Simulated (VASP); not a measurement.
A run of VASP 6.6.1 is set up as follows.

INCAR

```
SYSTEM = BP
PREC = Accurate
ENCUT = 520
EDIFF = 1E-6
ISMEAR = 1
SIGMA = 0.15
LREAL = .False.
LASPH = .True.
NELM = 100
ALGO = Normal
ISIF = 2
LWAVE = .False.
LCHARG = .True.
GGA = PE
LELF = .True.
LVHAR = .True.
NBANDS = 26
```

The input KPOINTS:

```
Automatic mesh
0
Gamma
  3 3 5
  0 0 0
```

POSCAR

```
BP
1.0
   -2.3482780000      2.2638760000      4.6128740000
    2.2019220000     -2.2573160000      4.5364160000
    2.2523480000      2.2378440000     -0.0349490000
P B
4 4
Direct
    0.0996603567      0.1327201995      0.5050989882
    0.1115854109      0.6447079381      0.9493217625
    0.6359088304      0.5735553898      0.5225087267
    0.5351542089      1.0289083801      0.5330445639
    0.6721260952      0.1348646619      1.0327105121
    0.9796017266      1.0130815488      0.9942968996
   -0.0131412637      0.5040909276      0.4149233405
    0.4941042415      0.4558979322      1.0197511368
```

Potentials or basis: VASP PAW PBE potentials, release 64 (P, B).

Run with:

```console
$ cat potpaw_PBE.64/P/POTCAR potpaw_PBE.64/B/POTCAR > POTCAR
$ mpirun -np 1 vasp_std > vasp.out
```

Question: Estimate the pressure.

Answer: 3.5 GPa.

Question: Predict the largest force.

Answer: 2.836 eV/Å.

Question: Estimate the band gap on the k mesh.

Answer: None (metal or under the smearing width).

Stress tensor (GPa, compression positive):
```
 5.35 -0.10  3.04
-0.10  4.66 -0.55
 3.04 -0.55  0.63
```

Caveat: the k mesh is coarse (spacing up to 0.40 Å⁻¹), so the values aren't converged.

Run time: the PBE single point behind this (8 atoms in its input) took 43 s on one MPI rank of Intel Xeon Platinum 8488C (Sapphire Rapids). The host was shared with other jobs, which can slow a run.
